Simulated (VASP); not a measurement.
# CdF₂: G0W0 on PBE, by k mesh and long-wave term of the screening

CdF₂, Fm-3m (no. 225), 3 atoms in the cell. PBE, GW; PAW potentials Cd_GW, F_GW (PBE set).

| k mesh | Long-wave term of the screening | Quasiparticle gap on the mesh (eV) | Gap of the starting point on the mesh (eV) | Quasiparticle gap at the zone centre (eV) | Starting gap at the zone centre (eV) | Correction of the gap between the band edges on the mesh (eV) |
|---|---|---|---|---|---|---|
| 2 × 2 × 2 | perturbation theory (k.p) | 5.18 | 3.13 | 5.93 | 3.55 | 2.05 |
| 2 × 2 × 2 | finite differences along k (LPEAD) | 5.67 | 3.13 | 6.43 | 3.55 | 2.54 |
| 3 × 3 × 3 | perturbation theory (k.p) | 5.60 | 3.28 | 6.20 | 3.57 | 2.32 |
| 3 × 3 × 3 | finite differences along k (LPEAD) | 5.68 | 3.28 | 6.28 | 3.57 | 2.40 |
| 4 × 4 × 4 | perturbation theory (k.p) | 5.36 | 3.08 | 6.22 | 3.57 | 2.28 |
| 4 × 4 × 4 | finite differences along k (LPEAD) | 5.38 | 3.08 | 6.24 | 3.57 | 2.30 |

Limits: rows 1, 2, 5, 6: the gaps are those between levels on the mesh, so a band edge that lies off it isn't seen; rows 3, 4: the gaps are those between levels on the mesh, so a band edge that lies off it isn't seen; an odd mesh misses the points of the zone boundary, where band edges often lie.

## Input of the first row

INCAR.step1:
```
ALGO = Normal
EDIFF = 1E-8
ENCUT = 600
GGA = PE
ISMEAR = 0
LASPH = T
LCHARG = F
LREAL = F
LWAVE = T
NELM = 150
PREC = Accurate
SIGMA = 0.05
```

INCAR.step2, as INCAR.step1 but for:
```
- ALGO = Normal
- NELM = 150
+ ALGO = Exact
+ ISTART = 1
+ LOPTICS = T
+ NBANDS = 116
+ NELM = 1
```

INCAR.step3:
```
ALGO = EVGW0
ENCUT = 600
ENCUTGW = 130
GGA = PE
ISMEAR = 0
ISTART = 1
LASPH = T
LCHARG = F
LREAL = F
LWAVE = F
NBANDS = 116
NBANDSGW = 17
NELMGW = 1
NOMEGA = 50
OMEGAMAX = 20
PREC = Accurate
PRECFOCK = Fast
SIGMA = 0.05
```

KPOINTS:
```
k-points
0
Gamma
  2 2 2
```

POSCAR:
```
CdF2
1.0
    0.0000000000      2.6940000000      2.6940000000
    2.6940000000      0.0000000000      2.6940000000
    2.6940000000      2.6940000000      0.0000000000
Cd F
1 2
Direct
    0.0000000000      0.0000000000      0.0000000000
    0.7500000000      0.7500000000      0.7500000000
    0.2500000000      0.2500000000      0.2500000000
```

Commands (each step's output is kept before the next begins):
```
cat potpaw_PBE.64/Cd_GW/POTCAR potpaw_PBE.64/F_GW/POTCAR > POTCAR
cp INCAR.step1 INCAR
mpirun -np 4 vasp_std > vasp.out
cp INCAR.step2 INCAR
mpirun -np 4 vasp_std > vasp.out
cp INCAR.step3 INCAR
mpirun -np 4 vasp_std > vasp.out
```

Changes of the last row against the first:
```
(step 1)
+ KPAR = 4
(step 2)
+ LPEAD = True
+ KPAR = 4
(step 3)
+ KPAR = 4
(KPOINTS)
-  2 2 2
+  4 4 4
```

VASP 6.6.1 took 76 s on 4 cores (AMD EPYC 7R43 (Zen 3)), a shared host.
